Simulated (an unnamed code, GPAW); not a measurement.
# Geometry or basis: what sets the conductance of a Sn chain with two P atoms in line

Wanted: T(E) of a Sn chain with two P atoms in line at a relaxed geometry in two programs, beside the unrelaxed structure.

Calculated with GPAW 26.7.0 and the unnamed code; unnamed-code plane waves; relaxation of the junction with the lead ends held, in the first sound run; inputs show where later runs differ.

## Step 1: The starting structure

The cell holds 14 atoms: 12 Sn and 2 P. Cell: a = 9.000 Å, b = 9.000 Å, c = 37.039 Å, α = 90.0°, β = 90.0°, γ = 90.0°. Regions: left lead, 6 atoms (6 Sn); channel, 2 atoms (2 P); right lead, 6 atoms (6 Sn). Vacuum lies along a and b. The structure is stacked along c, and the current runs across the ab planes.

Structure file:

```cif
data_structure
_symmetry_space_group_name_H-M 'P 1'
_symmetry_Int_Tables_number 1
_cell_length_a 9.0000
_cell_length_b 9.0000
_cell_length_c 37.0386
_cell_angle_alpha 90.000
_cell_angle_beta 90.000
_cell_angle_gamma 90.000
_cell_volume 3000.13
loop_
_atom_site_label
_atom_site_type_symbol
_atom_site_fract_x
_atom_site_fract_y
_atom_site_fract_z
_atom_site_occupancy
Sn1 Sn 0.50000 0.50000 0.03712 1
Sn2 Sn 0.50000 0.50000 0.11137 1
Sn3 Sn 0.50000 0.50000 0.18562 1
Sn4 Sn 0.50000 0.50000 0.25986 1
Sn5 Sn 0.50232 0.49674 0.33284 1
Sn6 Sn 0.49025 0.49882 0.40937 1
P7 P 0.50011 0.50171 0.47329 1
P8 P 0.49706 0.50884 0.52683 1
Sn9 Sn 0.50125 0.50913 0.59155 1
Sn10 Sn 0.50038 0.49829 0.66616 1
Sn11 Sn 0.50000 0.50000 0.74014 1
Sn12 Sn 0.50000 0.50000 0.81438 1
Sn13 Sn 0.50000 0.50000 0.88863 1
Sn14 Sn 0.50000 0.50000 0.96288 1
```

## Step 2: Relaxation

Transmission follows bond lengths closely, so the atoms between the held lead ends are relaxed first, from a slightly shaken start that lets symmetry break.

File input.yaml:

```yaml
crystal:
  lattice:
    - [9.0, 0.0, 0.0]
    - [0.0, 9.0, 0.0]
    - [0.0, 0.0, 37.0386]
  atoms:
    - { symbol: Sn, position: [0.5, 0.5, 0.0371234334] }
    - { symbol: Sn, position: [0.5, 0.5, 0.1113703002] }
    - { symbol: Sn, position: [0.5, 0.5, 0.185617167] }
    - { symbol: Sn, position: [0.5, 0.5, 0.2598640337] }
    - { symbol: Sn, position: [0.5023183992, 0.4967350861, 0.3328364271] }
    - { symbol: Sn, position: [0.4902500981, 0.4988225595, 0.4093682858] }
    - { symbol: P, position: [0.5001102421, 0.5017061468, 0.4732899501] }
    - { symbol: P, position: [0.4970595138, 0.5088409557, 0.5268285721] }
    - { symbol: Sn, position: [0.5012451769, 0.5091319361, 0.5915496921] }
    - { symbol: Sn, position: [0.5003809817, 0.4982937349, 0.6661600545] }
    - { symbol: Sn, position: [0.5, 0.5, 0.7401359663] }
    - { symbol: Sn, position: [0.5, 0.5, 0.814382833] }
    - { symbol: Sn, position: [0.5, 0.5, 0.8886296998] }
    - { symbol: Sn, position: [0.5, 0.5, 0.9628765666] }
kpoints:
  mp_grid: { grid: [1, 1, 2] }
hamiltonian:
  xc: pbe
scf:
  occupations: { method: fermi_dirac, width: 0.1 }
relax:
  f_tol: 0.03
  max_steps: 80
  constraints: [{ sites: [0, 1, 2, 3, 10, 11, 12, 13] }]
```

Launch:

```sh
$ dft run input.yaml --threads 4 --pin off --max-ram 8192MiB --backend cpu --events-out ev --progress --plain --runs-dir out
```

Numbers of over 12 decimals in the logs are rounded to 6 here.

Output:

```text
Engine: dft, aarch64-unknown-linux-gnu
Pseudopotentials: kind: paw
Pseudopotential: Sn, paw, valence charge 14, recommended cutoff 420 eV (normal), Sn.paw
Pseudopotential: P, paw, valence charge 5, recommended cutoff 420 eV (normal), P.paw
Functional definition: PBE
  parameter kappa = 0.804
  parameter beta = 0.066725
  exchange = pbe_x(kappa = kappa, mu = beta*pi^2/3)
  correlation = pbe_c(beta = beta)
Crystal: 14 atoms, lattice volume = 3000.127 Å³
Basis set: ecut = 420 eV, 58671 PW (Γ), exchange–correlation on 128×128×500 points (8 copies of the dense FFT grid, shifted against one another)
Bands: 107, of which v1, the nominal top of the filled ones, is band 89 counted from 1 (88 counted from 0)
Symmetry: 1 space group operations
Space group: P1 (ITA 1), of the structure as read, at distance tolerance 1.4e-4 Å
k-points: 2
Non-local potential: Sn, projectors of the file, l = 0: 2, l = 1: 2, l = 2: 2, l = 3: 2
Non-local potential: P, projectors of the file, l = 0: 2, l = 1: 2, l = 2: 2
PAW form: soft (Blöchl's): semilocal exchange-correlation on the pseudo side does not see the compensation charge
PAW one-centre angular grid: Sn, 590 points (default); XC on 64 Gauss nodes
PAW one-centre angular grid: P, 110 points (default); XC on 64 Gauss nodes
Initial density: superposition of atomic densities (neutral atoms: chi_scale 0, normalization atom), corrected by the library's trained network
Initial wavefunctions: pseudopotential atomic-orbital guess
Functional: x = pbe(κ = 0.804, μ = 0.219515), c = pbe(β = 0.066725)
SCF iter   1: F=—  HF=-73783.911062 eV  |F-HF|=—  |Δ(HF+E_count)|=         —  Δρ=1.41e-3  dr2=2.14e-1  ethr=1.77e-3  ⟨swp⟩=7.5  Hψ=882  notcnv=0
preconditioner: auto → LDOS  [metal: Δε(μ)=0.064 eV  Ē_g=5.283 eV  σ=0.100 eV  W_gap=0.15  n_scr=280 (ndim 8)  ℏωp=5.1 eV  f_vac=0.719  D(μ)=15.43/eV (n_scr^D=38)  β→1.0]
SCF iter   2: F=—  HF=-73783.914200 eV  |F-HF|=—  |Δ(HF+E_count)|=   3.14e-3  Δρ=5.67e-4  dr2=2.44e-2  ethr=1.20e-4  ⟨swp⟩=2.0  Hψ=339  notcnv=0
SCF iter   3: F=—  HF=-73783.916443 eV  |F-HF|=—  |Δ(HF+E_count)|=   2.24e-3  Δρ=3.08e-4  dr2=5.41e-3  ethr=1.37e-5  ⟨swp⟩=3.0  Hψ=418  notcnv=0
SCF iter   4: F=—  HF=-73783.915363 eV  |F-HF|=—  |Δ(HF+E_count)|=   1.08e-3  Δρ=7.70e-5  dr2=4.24e-4  ethr=3.04e-6  ⟨swp⟩=2.5  Hψ=400  notcnv=0
SCF iter   5: F=—  HF=-73783.915333 eV  |F-HF|=—  |Δ(HF+E_count)|=   2.96e-5  Δρ=2.99e-5  dr2=5.98e-5  ethr=2.38e-7  ⟨swp⟩=3.0  Hψ=291  notcnv=0
SCF iter   6: F=-73783.915331 eV  HF=-73783.915336 eV  |F-HF|=5.09e-6  |Δ(HF+E_count)|=   3.04e-6  Δρ=1.25e-5  dr2=1.00e-5  ethr=1.26e-8  ⟨swp⟩=6.0  Hψ=737  notcnv=0
SCF 1 converged in 6 iterations: F = -73783.915331 eV  dr2 = 1.00e-5
  greatest PAW one-centre occupation: 0.991 electrons in one spin orbital (limit 2), on the Sn atom at site 5 (counted from 0), in its partial waves of l = 2
relax step   1: F+E_penalty+E_count = -73783.91533120 eV  Δ(F+E_penalty+E_count) = +0.000e0 eV  max|allowed force component| = 6.333e-1 eV/Å  Δτ_max = 0.0000 Å  (6 SCF iters, dr2 threshold 2.25e-5 eV, accepted)
Initial density: handed on by an earlier stage of this run
Initial wavefunctions: those handed on with the density
iter 1 solved again at ethr=3.43e-5 eV; its pass at ethr=3.10e-3 eV (dr2=6.11e-2 eV) is discarded
SCF iter   1: F=—  HF=-73783.967429 eV  |F-HF|=—  |Δ(HF+E_count)|=         —  Δρ=7.19e-4  dr2=6.42e-2  ethr=3.43e-5  ⟨swp⟩=2.0  Hψ=700  notcnv=0
preconditioner: auto → LDOS  [metal: Δε(μ)=0.110 eV  Ē_g=5.286 eV  σ=0.100 eV  W_gap=0.25  n_scr=280 (ndim 8)  ℏωp=5.1 eV  f_vac=0.711  D(μ)=14.87/eV (n_scr^D=38)  β→1.0]
SCF iter   2: F=—  HF=-73783.960759 eV  |F-HF|=—  |Δ(HF+E_count)|=   6.67e-3  Δρ=4.32e-4  dr2=1.21e-2  ethr=3.43e-5  ⟨swp⟩=2.0  Hψ=383  notcnv=0
SCF iter   3: F=—  HF=-73783.959128 eV  |F-HF|=—  |Δ(HF+E_count)|=   1.63e-3  Δρ=1.93e-4  dr2=2.88e-3  ethr=6.80e-6  ⟨swp⟩=3.0  Hψ=407  notcnv=0
SCF iter   4: F=—  HF=-73783.958505 eV  |F-HF|=—  |Δ(HF+E_count)|=   6.23e-4  Δρ=5.02e-5  dr2=1.99e-4  ethr=1.62e-6  ⟨swp⟩=2.0  Hψ=369  notcnv=0
SCF iter   5: F=-73783.958467 eV  HF=-73783.958476 eV  |F-HF|=8.50e-6  |Δ(HF+E_count)|=   2.95e-5  Δρ=1.47e-5  dr2=1.61e-5  ethr=1.41e-8  ⟨swp⟩=5.0  Hψ=1052  notcnv=0
SCF 2 converged in 5 iterations: F = -73783.958467 eV  dr2 = 1.61e-5
  greatest PAW one-centre occupation: 0.991 electrons in one spin orbital (limit 2), on the Sn atom at site 8 (counted from 0), in its partial waves of l = 2
relax step   2: F+E_penalty+E_count = -73783.95846732 eV  Δ(F+E_penalty+E_count) = -4.314e-2 eV  max|allowed force component| = 1.074e-1 eV/Å  Δτ_max = 0.0768 Å  (5 SCF iters, dr2 threshold 2.51e-5 eV, accepted)
SCF iter   1: F=—  HF=-73784.031733 eV  |F-HF|=—  |Δ(HF+E_count)|=         —  Δρ=6.74e-4  dr2=4.86e-2  ethr=2.47e-3  ⟨swp⟩=6.5  Hψ=562  notcnv=0
preconditioner: auto → LDOS  [metal: Δε(μ)=0.028 eV  Ē_g=5.240 eV  σ=0.100 eV  W_gap=0.07  n_scr=280 (ndim 8)  ℏωp=5.1 eV  f_vac=0.711  D(μ)=15.48/eV (n_scr^D=38)  β→1.0]
SCF iter   2: F=—  HF=-73784.030588 eV  |F-HF|=—  |Δ(HF+E_count)|=   1.14e-3  Δρ=4.84e-4  dr2=1.30e-2  ethr=2.73e-5  ⟨swp⟩=3.0  Hψ=440  notcnv=0
SCF iter   3: F=—  HF=-73784.028049 eV  |F-HF|=—  |Δ(HF+E_count)|=   2.54e-3  Δρ=1.22e-4  dr2=8.60e-4  ethr=7.29e-6  ⟨swp⟩=3.0  Hψ=413  notcnv=0
SCF iter   4: F=—  HF=-73784.027913 eV  |F-HF|=—  |Δ(HF+E_count)|=   1.36e-4  Δρ=2.60e-5  dr2=3.30e-5  ethr=4.83e-7  ⟨swp⟩=3.0  Hψ=418  notcnv=0
SCF iter   5: F=—  HF=-73784.028014 eV  |F-HF|=—  |Δ(HF+E_count)|=   1.01e-4  Δρ=1.22e-5  dr2=7.80e-6  ethr=1.86e-8  ⟨swp⟩=2.5  Hψ=415  notcnv=0
SCF iter   6: F=—  HF=-73784.028014 eV  |F-HF|=—  |Δ(HF+E_count)|=   5.60e-7  Δρ=2.96e-6  dr2=4.27e-7  ethr=4.38e-9  ⟨swp⟩=2.5  Hψ=403  notcnv=0
SCF iter   7: F=-73784.028014 eV  HF=-73784.028014 eV  |F-HF|=8.70e-9  |Δ(HF+E_count)|=   1.54e-7  Δρ=9.35e-7  dr2=4.58e-8  ethr=5.62e-11  ⟨swp⟩=6.5  Hψ=867  notcnv=0
SCF 3 converged in 7 iterations: F = -73784.028014 eV  dr2 = 4.58e-8
relax step   3: F+E_penalty+E_count = -73784.02801447 eV  Δ(F+E_penalty+E_count) = -6.955e-2 eV  max|allowed force component| = 1.875e-1 eV/Å  Δτ_max = 0.2000 Å  (7 SCF iters, accepted)
[... from here on, the SCF cycles and remarks between the steps are left out ...]
relax step   4: F+E_penalty+E_count = -73784.16567241 eV  Δ(F+E_penalty+E_count) = -1.377e-1 eV  max|allowed force component| = 4.256e-1 eV/Å  Δτ_max = 0.1937 Å  (6 SCF iters, dr2 threshold 2.20e-6 eV, accepted)
relax step   5: F+E_penalty+E_count = -73784.30857217 eV  Δ(F+E_penalty+E_count) = -1.429e-1 eV  max|allowed force component| = 4.418e-1 eV/Å  Δτ_max = 0.1915 Å  (5 SCF iters, dr2 threshold 1.00e-4 eV, accepted)
relax step   6: F+E_penalty+E_count = -73784.44674271 eV  Δ(F+E_penalty+E_count) = -1.382e-1 eV  max|allowed force component| = 4.636e-1 eV/Å  Δτ_max = 0.1950 Å  (5 SCF iters, dr2 threshold 1.00e-4 eV, accepted)
relax step   7: F+E_penalty+E_count = -73784.52266150 eV  Δ(F+E_penalty+E_count) = -7.592e-2 eV  max|allowed force component| = 1.407e-1 eV/Å  Δτ_max = 0.2000 Å  (5 SCF iters, dr2 threshold 1.00e-4 eV, accepted)
relax step   8: F+E_penalty+E_count = -73784.58432446 eV  Δ(F+E_penalty+E_count) = -6.166e-2 eV  max|allowed force component| = 1.379e-1 eV/Å  Δτ_max = 0.1949 Å  (7 SCF iters, dr2 threshold 1.82e-6 eV, accepted)
relax step   9: F+E_penalty+E_count = -73784.62691568 eV  Δ(F+E_penalty+E_count) = -4.259e-2 eV  max|allowed force component| = 2.396e-1 eV/Å  Δτ_max = 0.1966 Å  (7 SCF iters, dr2 threshold 1.75e-6 eV, accepted)
relax step  10: F+E_penalty+E_count = -73784.65575350 eV  Δ(F+E_penalty+E_count) = -2.884e-2 eV  max|allowed force component| = 2.622e-1 eV/Å  Δτ_max = 0.1940 Å  (5 SCF iters, dr2 threshold 5.52e-5 eV, accepted)
relax step  11: F+E_penalty+E_count = -73784.66780047 eV  Δ(F+E_penalty+E_count) = -1.205e-2 eV  max|allowed force component| = 7.432e-2 eV/Å  Δτ_max = 0.2000 Å  (5 SCF iters, dr2 threshold 6.88e-5 eV, accepted)
relax step  12: F+E_penalty+E_count = -73784.67539705 eV  Δ(F+E_penalty+E_count) = -7.597e-3 eV  max|allowed force component| = 6.544e-2 eV/Å  Δτ_max = 0.1433 Å  (8 SCF iters, accepted)
relax step  13: F+E_penalty+E_count = -73784.67788235 eV  Δ(F+E_penalty+E_count) = -2.485e-3 eV  max|allowed force component| = 6.722e-2 eV/Å  Δτ_max = 0.0970 Å  (8 SCF iters, accepted)
relax step  14: F+E_penalty+E_count = -73784.67852526 eV  Δ(F+E_penalty+E_count) = -6.429e-4 eV  max|allowed force component| = 1.766e-2 eV/Å  Δτ_max = 0.0508 Å  (5 SCF iters, dr2 threshold 3.50e-6 eV, accepted)
iter 1 solved again at ethr=8.28e-10 eV; its pass at ethr=3.10e-3 eV (dr2=1.47e-6 eV) is discarded
SCF iter   1: F=—  HF=-73784.678526 eV  |F-HF|=—  |Δ(HF+E_count)|=         —  Δρ=4.81e-6  dr2=1.47e-6  ethr=8.28e-10  ⟨swp⟩=2.5  Hψ=527  notcnv=0
preconditioner: auto → LDOS  [metal: Δε(μ)=0.097 eV  Ē_g=5.052 eV  σ=0.100 eV  W_gap=0.23  n_scr=280 (ndim 8)  ℏωp=5.1 eV  f_vac=0.704  D(μ)=16.14/eV (n_scr^D=46)  β→1.0]
SCF iter   2: F=—  HF=-73784.678526 eV  |F-HF|=—  |Δ(HF+E_count)|=   5.24e-7  Δρ=3.97e-6  dr2=8.93e-7  ethr=8.28e-10  ⟨swp⟩=3.0  Hψ=407  notcnv=0
SCF iter   3: F=-73784.678526 eV  HF=-73784.678526 eV  |F-HF|=4.25e-9  |Δ(HF+E_count)|=   2.19e-7  Δρ=1.14e-6  dr2=8.12e-8  ethr=5.62e-11  ⟨swp⟩=5.0  Hψ=938  notcnv=0
SCF 15 converged in 3 iterations: F = -73784.678526 eV  dr2 = 8.12e-8
relax step  15: F+E_penalty+E_count = -73784.67852597 eV  Δ(F+E_penalty+E_count) = -7.161e-7 eV  max|allowed force component| = 1.785e-2 eV/Å  Δτ_max = 0.0000 Å  (3 SCF iters, accepted)
SCF converged after 3 iterations
Free energy (F): -73784.678526 eV
Harris-Foulkes:  -73784.678526 eV  (|F-HF|=4.25e-9)
Internal energy: -73784.134617 eV  (E = F + TS)
E sigma→0 (E₀):  -73784.406572 eV
Entropy (-TS):   -0.543909 eV (-38.851 meV/atom)
Fermi energy:    -2.633213 eV
--- Per-component energies (eV) ---
  E_band       = -3261.261329
  E_kinetic    = 2349.965678
  E_local      = -34708.805687  (includes V_loc(G=0)·N_el)
  E_nonlocal   = -324.744883
  E_hartree    = 17455.069831
  E_xc         = -4692.215590
  E_vxc        = -1241.340160  (∫ρ·V_xc dr)
  E_paw        = -50753.994839  (= ΣΔE_a)
  E_vpaw       = -4246.474375  (= ΣTr[D̂ρ^β])
  E_aug_tail   = 0.000002  (compensation charges beyond the density's cutoff)
  E_ewald      = -3109.409128
  E_smearing   = -0.543909  (= −TS)
  E_closure    = 0.000000  (closes the sum)
  Σ components = -73784.678526   (vs F -73784.678526, Δ=0.00e0)
--- Forces (eV/Å), atoms counted from 1 ---
  atom   1  Sn    -0.01556606    -0.00021769    -0.05289421
  atom   2  Sn    -0.01455291     0.00009844    -0.09534036
  atom   3  Sn     0.00330417     0.00001254     0.15639989
  atom   4  Sn     0.01608790     0.00028736     0.73024473
  atom   5  Sn    -0.00726185     0.00118810    -0.01670408
  atom   6  Sn     0.00695074     0.00049270    -0.01285322
  atom   7  P      0.00383212    -0.00195632    -0.00541331
  atom   8  P     -0.01785198    -0.00129544     0.00677550
  atom   9  Sn     0.00953142     0.00094078    -0.00221683
  atom  10  Sn    -0.00643515    -0.00071264    -0.00688021
  atom  11  Sn    -0.00922645     0.00069139    -0.69751691
  atom  12  Sn    -0.00452165     0.00037673    -0.14867726
  atom  13  Sn     0.01862687     0.00001861     0.08639500
  atom  14  Sn     0.01711285     0.00008652     0.05866223
  max |Σ_I F_I| component: 3.00e-5 eV/Å
--- Relaxed structure (15 steps of the walk, 15 accepted, 0 SCFs on fresh bases) ---
  F+E_penalty+E_count = -73784.67852597 eV   max|allowed force component| = 1.785e-2 eV/Å
  atoms:
    - { symbol: Sn, position: [0.5, 0.5, 0.0371234334] }
    - { symbol: Sn, position: [0.5, 0.5, 0.111370] }
    - { symbol: Sn, position: [0.5, 0.5, 0.185617] }
    - { symbol: Sn, position: [0.5, 0.5, 0.2598640337] }
    - { symbol: Sn, position: [0.526907, 0.499697, 0.339128] }
    - { symbol: Sn, position: [0.433193, 0.500791, 0.417923] }
    - { symbol: P, position: [0.579162, 0.500895, 0.478129] }
    - { symbol: P, position: [0.432798, 0.502150, 0.521730] }
    - { symbol: Sn, position: [0.576023, 0.499598, 0.582277] }
    - { symbol: Sn, position: [0.483686, 0.501449, 0.661254] }
    - { symbol: Sn, position: [0.5, 0.5, 0.7401359663] }
    - { symbol: Sn, position: [0.5, 0.5, 0.814382833] }
    - { symbol: Sn, position: [0.5, 0.5, 0.8886296998] }
    - { symbol: Sn, position: [0.5, 0.5, 0.9628765666] }
```

Elapsed: 3.8 min, on 4 threads of Arm Neoverse N1, shared host; peak memory 3.6 GiB; 15 min of CPU time.

The steps of the relaxation:

| step | energy less that of the first step (eV) | largest force component (eV/Å) |
| --- | --- | --- |
| 1 | 0.0000 | 0.6333 |
| 2 | -0.0431 | 0.1074 |
| 3 | -0.1127 | 0.1875 |
| 4 | -0.2503 | 0.4256 |
| 5 | -0.3932 | 0.4418 |
| 6 | -0.5314 | 0.4636 |
| 7 | -0.6073 | 0.1407 |
| 8 | -0.6690 | 0.1379 |
| 9 | -0.7116 | 0.2396 |
| 10 | -0.7404 | 0.2622 |
| 11 | -0.7525 | 0.0743 |
| 12 | -0.7601 | 0.0654 |
| 13 | -0.7626 | 0.0672 |
| 14 | -0.7632 | 0.0177 |
| 15 | -0.7632 | 0.0179 |

The atoms that moved most (Å):

| atom | dx | dy | dz | length |
| --- | --- | --- | --- | --- |
| Sn9 | 0.673 | -0.086 | -0.343 | 0.760 |
| P7 | 0.711 | -0.007 | 0.179 | 0.734 |
| P8 | -0.578 | -0.060 | -0.189 | 0.611 |
| Sn6 | -0.514 | 0.018 | 0.317 | 0.604 |
| Sn5 | 0.221 | 0.027 | 0.233 | 0.322 |
| Sn10 | -0.150 | 0.028 | -0.182 | 0.237 |

Final coordinates:

```cif
data_structure
_symmetry_space_group_name_H-M 'P 1'
_symmetry_Int_Tables_number 1
_cell_length_a 9.0000
_cell_length_b 9.0000
_cell_length_c 37.0386
_cell_angle_alpha 90.000
_cell_angle_beta 90.000
_cell_angle_gamma 90.000
_cell_volume 3000.13
loop_
_atom_site_label
_atom_site_type_symbol
_atom_site_fract_x
_atom_site_fract_y
_atom_site_fract_z
_atom_site_occupancy
Sn1 Sn 0.50000 0.50000 0.03712 1
Sn2 Sn 0.50000 0.50000 0.11137 1
Sn3 Sn 0.50000 0.50000 0.18562 1
Sn4 Sn 0.50000 0.50000 0.25986 1
Sn5 Sn 0.52691 0.49970 0.33913 1
Sn6 Sn 0.43319 0.50079 0.41792 1
P7 P 0.57916 0.50089 0.47813 1
P8 P 0.43280 0.50215 0.52173 1
Sn9 Sn 0.57602 0.49960 0.58228 1
Sn10 Sn 0.48369 0.50145 0.66125 1
Sn11 Sn 0.50000 0.50000 0.74014 1
Sn12 Sn 0.50000 0.50000 0.81438 1
Sn13 Sn 0.50000 0.50000 0.88863 1
Sn14 Sn 0.50000 0.50000 0.96288 1
```

This step gave:

```
free energy         : -73784.6785 eV
smearing term TS    : 0.5439 eV
symmetry operations : 1
```

The relaxation lowered the energy of the cell by 0.763 eV.

(Continued in part 2 of 4.)

[Logs are printed without paths, hosts, clocks, repeated set-up lines and the standing remarks that a program may print on its own settings, such as how far it seeks lower states.]

[Hosts, paths, dates, database ids (printed as entryN), source tags and the programs' standing remarks are cut or masked in the printed files.]
